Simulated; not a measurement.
Guessed and relaxed cells of Al4Sn3

The guess for Al4Sn3 was proposed by analogy with related compounds (R-3m, No. 166). Its size is a guess.

start.xyz

```xyz
7
Lattice="1.8600 1.0739 11.6667 -1.8600 1.0739 11.6667 0.0000 -2.1477 11.6667" Properties=species:S:1:pos:R:3 pbc="T T T"
Al    0.0000    0.0000    5.2535
Al    0.0000    0.0000   29.7465
Al    0.0000    0.0000   24.8955
Al    0.0000    0.0000   10.1045
Sn    0.0000    0.0000    0.0000
Sn    0.0000    0.0000   20.0480
Sn    0.0000    0.0000   14.9520
```

The calculation used DFT PBE, scalar-relativistic, plane waves, PAW. Cutoff 420 eV, Gaussian smearing, Γ-centred meshes. Cell and atoms relax first on a coarse mesh, the cell is then made exact in the group found at 0.06 to 0.08 Å, and last on a converged mesh; the steps can't lower the symmetry of their start. No spin polarisation.

end.xyz

```xyz
7
Lattice="1.8398 1.0622 13.7865 -1.8398 1.0622 13.7865 0.0000 -2.1244 13.7865" Properties=species:S:1:pos:R:3 pbc="T T T"
Al    0.0000    0.0000    6.0078
Al    0.0000    0.0000   35.3516
Al    0.0000    0.0000   29.5554
Al    0.0000    0.0000   11.8040
Sn    0.0000    0.0000    0.0000
Sn    0.0000    0.0000   23.5861
Sn    0.0000    0.0000   17.7733
```

The symmetry stays R-3m (No. 166). The volume per atom grows by 15.6 %, from 20.0 to 23.1 Å³. The shortest distance goes from 2.44 Å (Al–Al) to 2.77 Å (Al–Al). The ratio c/a of the conventional cell changes by a factor of 1.19.

* Volume per atom: 23.09 Å³
* Density: 4.77 g/cm³
* Energy over the elements: +0.22 eV/atom
* Gap on the 12×12×12 mesh of the 7-atom cell: 0 eV (a metal)

Energies over the elements count from the elements' standard structures at the same level, with no fitted energy shifts. The references include grey tin. The separate elements lie lower, so it is unstable against them.

The last run used Gaussian smearing of 0.10 eV. Symmetry constrained the relaxation, so the result can be a saddle point. Another cell of the same search, in R-3m, lies 71 meV/atom lower, so this cell isn't the stable form at this level.

Timing: 3 of the runs behind this (PBE cell relaxation; inputs of 7 atoms) took 46 s to 6.5 min of wall time each, on one thread of Arm Neoverse V2. Launch command: `dft run input.yaml --threads 1 --pin off --max-ram 2560MiB --backend cpu --events-out ev --progress --plain --runs-dir out`. The hosts were shared with other jobs. The program was a development build.
